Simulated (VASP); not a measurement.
Crystal: TcO2.

```
CELL_PARAMETERS angstrom
0.00000 2.45069 2.45069
2.45069 0.00000 2.45069
2.45069 2.45069 0.00000
ATOMIC_POSITIONS crystal
Tc 0.00000 0.00000 0.00000
O 0.25000 0.25000 0.25000
O 0.75000 0.75000 0.75000
```

The cell comes from a database or a generator and needn't be the stable form of this composition.

Base run:

* Program: VASP 6.6.1
* Functional: PBEsol
* Potentials or basis: VASP PAW PBE potentials, release 64 (Tc_pv, O)
* Cutoff: 520 eV
* k mesh: 7 × 7 × 7
* Occupations: gaussian, width 0.05 eV
* Spin: no spin polarisation
* Hubbard terms: Tc d U = 8 eV

Its results: band gap on the k mesh none (metal or under the smearing width); pressure -5.2 GPa.

Problem. The run is repeated on the same cell with these changes: spin from no spin polarisation to collinear spin, random start; hubbard terms from Tc d U = 8 eV to Tc d U = 7 eV. What comes out?

Solution. Band gap on the k mesh none (metal or under the smearing width); pressure -7.9 GPa; net moment -1.00 μB per cell; site moments Tc -0.91; O -0.06 μB.

Several settings changed at once, so the effect can't be laid on one alone.

Caveats: the PAW data sets were made with another functional, which shifts forces and pressure a little; an odd number of electrons without spin polarisation forces a metal (some runs); a magnetic or distorted state may lie lower (some runs); U without spin polarisation on a metal has little footing (some runs).

Run times: of two timed runs behind this (PBEsol+U single point; inputs of 3 atoms), the shorter took 18 s of wall time and the longer 30 s, on one MPI rank of Intel Xeon Platinum 8259CL (Skylake/Cascade Lake). Launch command: `mpirun -np 1 vasp_std > vasp.out`. The hosts were shared, so the times are rough.
